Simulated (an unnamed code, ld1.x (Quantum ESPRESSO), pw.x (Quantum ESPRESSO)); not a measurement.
From atom to crystal: PAW potential for Al (Z = 13)

ld1.x (Quantum ESPRESSO) 7.5 input, shortened:

```
&input
   title='Al', zed=13., rel=1, dft='PBE', iswitch=3,
   config='[Ne] 3s2 3p1 3d-2'
 /
 &inputp
   pseudotype=3, lpaw=.true., tm=.true., lloc=-2, rcloc=1.95,
   nlcc=.true., new_core_ps=.true., rcore=1.05,
   which_augfun='PSQ', rmatch_augfun_nc=.true.
 /
6
3S  1  0   2.00   0.00  1.80  2.05  0.0
3S  1  0   0.00   2.60  1.80  2.05  0.0
3P  2  1   1.00   0.00  2.00  2.50  0.0
3P  2  1   0.00   5.00  2.00  2.50  0.0
3D  3  2  -2.00   0.10  2.40  2.60  0.0
3D  3  2  -2.00   2.80  2.40  2.60  0.0
 &test
   configts(1)='3s2 3p1'
 /
```

Crystal test: bcc Al in pw.x 7.5, no spin, 14³ k-points, Fermi–Dirac smearing 0.01 Ry, cutoffs 40/320 Ry. The reference is all-electron LAPW (unnamed code) with the same functional, mesh and smearing; V0 and B0 come from Birch–Murnaghan fits to the pressures at five volumes. Errors are pseudo minus all-electron; Δ is the rms difference of the E(V) curves that follow from these fits, minima aligned, over ±6 % about the mean V0. Mesh and smearing are coarse, so the numbers serve the comparison and aren't converged zero-temperature values; the lattice is a test structure that the element need not adopt.

```tsv
V (Å³/atom)	P all-electron (GPa)	P pseudo (GPa)
16.098	4.02	3.91
16.521	1.91	1.80
16.945	0.07	-0.04
17.369	-1.53	-1.65
17.792	-2.94	-3.06
```

All-electron: a0 = 3.237 Å (V0 = 16.96 Å³/atom), B0 = 68.4 GPa.

Pseudopotential: mean pressure error (GPa): -0.12; a0 (Å): 3.235; a0 error (%): -0.06; B0 error (%): +0.9; Δ (meV/atom): 0.4.

Task: At the middle volume, how do free energy and pressure move when the wave cutoff is lowered (ecutrho held at 320 Ry)?

Result:

```csv
cutoff (Ry),shift of F (meV/atom),shift of P (GPa)
18,+1.4,-0.02
24,+0.6,-0.00
32,+0.2,-0.01
```

Input at the middle volume:

```
&control
  calculation='scf', prefix='x', pseudo_dir='./', outdir='./tmp', tstress=.true., disk_io='none'
/
&system
  ibrav=0, nat=1, ntyp=1, ecutwfc=40, ecutrho=320, nbnd=8,
  occupations='smearing', smearing='fd', degauss=0.01
/
&electrons
  conv_thr=1e-09, mixing_beta=0.4, electron_maxstep=70
/
ATOMIC_SPECIES
Al 1.0 Al.UPF
CELL_PARAMETERS angstrom
  -1.61805716 1.61805716 1.61805716
  1.61805716 -1.61805716 1.61805716
  1.61805716 1.61805716 -1.61805716
ATOMIC_POSITIONS crystal
Al 0.0000 0.0000 0.0000
K_POINTS automatic
14 14 14 0 0 0
```

```bash
pw.x < Al.scf.in > Al.scf.out
```

Lines of the output:

```
Message from routine setup:
     using ibrav=0 with symmetry is DISCOURAGED, use correct ibrav instead
     lattice parameter (alat)  =       5.2961  a.u.
     unit-cell volume          =     114.3505 (a.u.)^3
     number of electrons       =         3.00
     number of Kohn-Sham states=            8
     kinetic-energy cutoff     =      40.0000  Ry
     charge density cutoff     =     320.0000  Ry
     scf convergence threshold =      1.0E-09
     Exchange-correlation= SLA  PW   PBX  PBC
     number of k points=   104  Fermi-Dirac smearing, width (Ry)=  0.0100
     iteration #  1     ecut=    40.00 Ry     beta= 0.40
     total energy              =     -39.49726359 Ry
     estimated scf accuracy    <       0.00494712 Ry
     iteration #  2     ecut=    40.00 Ry     beta= 0.40
     total energy              =     -39.49688551 Ry
     estimated scf accuracy    <       0.00159804 Ry
     iteration #  3     ecut=    40.00 Ry     beta= 0.40
     total energy              =     -39.49693153 Ry
     estimated scf accuracy    <       0.00000111 Ry
     iteration #  4     ecut=    40.00 Ry     beta= 0.40
     total energy              =     -39.49693186 Ry
     estimated scf accuracy    <       0.00000001 Ry
     iteration #  5     ecut=    40.00 Ry     beta= 0.40
     the Fermi energy is     7.6293 ev
!    total energy              =     -39.49693186 Ry
     estimated scf accuracy    <          1.9E-10 Ry
     smearing contrib. (-TS)   =      -0.00173938 Ry
     convergence has been achieved in   5 iterations
          total   stress  (Ry/bohr**3)                   (kbar)     P=       -0.45
     Message from routine punch:
     Nothing written, as per user request (disk_io='none')
```

The 8 pw.x runs together took about 46 s on one core of a shared server CPU.
